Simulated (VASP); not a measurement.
A run of VASP 6.6.1 is set up as follows.

Contents of POSCAR:

```
CsBr
1.0
    0.0000000000      4.0917654463      4.0917654463
    4.0917654463      0.0000000000      4.0917654463
    4.0917654463      4.0917654463      0.0000000000
Cs Br
1 1
Direct
    0.0000000000      0.0000000000      0.0000000000
    0.2500000000      0.2500000000      0.2500000000
```

INCAR.step1

```
SYSTEM = CsBr
PREC     = Accurate       ! precision mode
ENCUT    = 520            ! plane-wave cutoff, eV
EDIFF    = 1E-5           ! SCF threshold, eV
ISMEAR   = 0              ! smearing method
SIGMA    = 0.01           ! smearing width, eV
LREAL    = .False.        ! projectors in reciprocal space
LASPH    = .True.         ! aspherical terms in the spheres
NELM     = 100            ! most SCF steps
ALGO     = Normal         ! electronic algorithm
ISIF     = 2              ! what is computed and relaxed
LWAVE    = .True.         ! write WAVECAR
LCHARG   = .False.        ! write CHGCAR
NBANDS   = 15             ! bands
GGA      = PE             ! functional
```

INCAR.step2

```
SYSTEM = CsBr
PREC     = Accurate       ! precision mode
ENCUT    = 520            ! plane-wave cutoff, eV
EDIFF    = 1E-6           ! SCF threshold, eV
ISMEAR   = 0              ! smearing method
SIGMA    = 0.01           ! smearing width, eV
LREAL    = .False.        ! projectors in reciprocal space
LASPH    = .True.         ! aspherical terms in the spheres
NELM     = 100            ! most SCF steps
ALGO     = Normal         ! electronic algorithm
ISIF     = 2              ! what is computed and relaxed
LWAVE    = .False.        ! write WAVECAR
LCHARG   = .False.        ! write CHGCAR
GGA      = PE             ! functional
LHFCALC  = .True.         ! exact exchange
HFSCREEN = 0.2079         ! screening, 1/A
PRECFOCK = Normal       
NBANDS   = 15             ! bands
ISTART   = 1
```

File KPOINTS:

```
regular mesh
0
Gamma
  2 2 2
  0 0 0
```

Potentials or basis: VASP PAW PBE potentials, release 64 (Cs_sv, Br).

Command:

```bash
$ cat potpaw_PBE.64/Cs_sv/POTCAR potpaw_PBE.64/Br/POTCAR > POTCAR
$ cp INCAR.step1 INCAR
$ mpirun -np 1 vasp_std > vasp.out
$ cp INCAR.step2 INCAR
$ mpirun -np 1 vasp_std > vasp.out
```

(1) Predict the band gap on the k mesh.

(2) Estimate the pressure.

Answers

(1) 5.04 eV, indirect (least direct gap 5.23 eV).

(2) 0.0 GPa.

Caveat: the k mesh is coarse (spacing up to 0.66 Å⁻¹), so the values aren't converged, least of all with exact exchange; the PAW data sets were made with another functional, which shifts forces and pressure a little; spin-orbit coupling is left out, which moves the levels of the heavy elements.

The HSE06 single point behind this (2 atoms in its input) took 71 s on one MPI rank of Intel Xeon Platinum 8488C (Sapphire Rapids). The host was shared with other jobs, which can slow a run.
